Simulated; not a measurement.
This Na2Be6Ag structure is the end of a relaxation. The cell was found from a structure generator's guess, not taken from experiment.

Computed with DFT PBE, scalar-relativistic, plane waves, PAW. Cutoff 420 eV, Γ-centred mesh, Gaussian smearing, no spin polarisation.

```xyz
9
Lattice="3.7311 -2.8227 0.0000 3.7311 2.8227 0.0000 -2.8003 0.0000 5.6824" Properties=species:S:1:pos:R:3 pbc="T T T"
Na    4.8175    0.0000    0.7930
Na   -0.1555    0.0000    4.8894
Be    1.5030    0.0000    2.1595
Be    3.2525    1.7587    2.3180
Be    3.1590    0.0000    3.5229
Be    1.4095   -1.7587    3.3645
Be    1.4095    1.7587    3.3645
Be    3.2525   -1.7587    2.3180
Ag    0.0000    0.0000    0.0000
```

Energies over the elements count from the elements' standard structures at the same level, with no fitted energy shifts.

Q: Find its symmetry and describe it.

A: C2/m (No. 12). Conventional cell: a = 7.462 Å, b = 5.645 Å, c = 6.335 Å, β = 116.2°. Around Na lie 1 Na at 2.69 Å, 1 Ag at 2.76 Å, 6 Be at 2.80–2.85 Å, 2 Ag at 3.13 Å, 4 Be at 3.16–3.19 Å, 3 Be at 3.59–3.62 Å and 2 Na at 3.59 Å; around Be on a site of symmetry m lie 5 Be at 2.13–2.25 Å, 2 Be at 2.49 Å, 1 Ag at 2.63 Å and 4 Na at 3.16–3.19 Å; Be on a site of symmetry 1 has 5 Be at 2.12–2.27 Å, 1 Be at 2.49 Å, 1 Ag at 2.60 Å and 3 Na at 2.80–2.85 Å; around Ag lie 6 Be at 2.60–2.63 Å, 2 Na at 2.76 Å and 4 Na at 3.13 Å.

Q: How far does it lie from the elements in energy?

A: +0.28 eV/atom. The separate elements lie lower, so it is unstable against them.

Q: Is it a metal?

A: Yes, bands cross the Fermi level on the 10×10×8 mesh.

The last run used a 10×10×8 mesh (in the run's order of axes) for its 9-atom cell and Gaussian smearing of 0.10 eV. This cell was reached by moving the atoms of another relaxed cell at random and relaxing again, last within the group found; it had no such test of its own.

Wall time of the runs with 9 atoms in the input, where recorded: PBE single point, 5.3 s; PBE cell relaxation (2 runs), 38 s to 3 min each. They ran on one thread of Intel Xeon Platinum 8488C (Sapphire Rapids). Launch command: `dft run input.yaml --threads 1 --pin off --max-ram 2048MiB --backend cpu --events-out ev --progress --plain --runs-dir out`. This isn't a like-for-like benchmark. The hosts were shared, and the program was a development build.
